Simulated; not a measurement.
# HfSeS: the cost of one run

Program: an electronic-structure code. Level of theory: DFT PBE+D3(BJ), scalar-relativistic, plane waves, PAW. These are calculated values, not measurements.

**1. The structure to begin with**

It takes space group P3m1 (No. 156, trigonal). The conventional cell has a = 3.697 Å, b = 3.697 Å, c = 20.471 Å, α = 90.00°, β = 90.00°, γ = 120.00°. Hf (site symmetry 3m) has 3 Se at 2.75 Å and 3 S at 2.75 Å as nearest neighbours. Around S (site symmetry 3m) lie 3 Hf at 2.75 Å. Around Se (site symmetry 3m) lie 3 Hf at 2.75 Å.

Coordinates:

```
CELL_PARAMETERS angstrom
3.69706 0.00000 0.00000
-1.84853 3.20175 0.00000
0.00000 0.00000 20.47088
ATOMIC_POSITIONS crystal
Hf 0.00000 0.00000 0.50000
S 0.33333 0.66667 0.58478
Se 0.33333 0.66667 0.41522
```

Free-standing sheet.

**2. Relaxing the sheet and its cell in the plane**

File input.yaml:

```yaml
crystal:
  lattice:
    - [3.697058, 0.0, 0.0]
    - [-1.848529, 3.20174615, 0.0]
    - [0.0, 0.0, 20.4708787481]
  atoms:
    - { symbol: Hf, position: [0.0, 0.0, 0.5] }
    - { symbol: S, position: [0.33333333, 0.66666667, 0.5847760077] }
    - { symbol: Se, position: [0.33333333, 0.66666667, 0.4152239923] }
basis:
  ecutwfc: 420.0
  fft_grid_basis: typed
kpoints:
  mp_grid: { grid: [12, 12, 1] }
hamiltonian:
  xc: pbe
  dispersion: d3bj
  pseudopotentials: { kind: paw }
scf:
  occupations: { method: gaussian, width: 0.05 }
output:
  forces: true
  eigenvalues: true
  stress: true
efield:
  axis: 3
  dipole_correction: true
  ramp_width: 0.04
relax:
  adjacent_minimum: "off"
  f_tol: 0.02
  max_steps: 60
  cell: { fix: [c, alpha, beta], stress_tol: 0.05 }
```

Command:

```console
> dft run input.yaml --threads 1 --pin off --max-ram 2211MiB --backend cpu --events-out ev --progress --plain --runs-dir out
```

What time and memory should one allow on 1 thread of Arm Neoverse N1, shared host?

About 2.7 min, with a peak of 0.48 GiB.
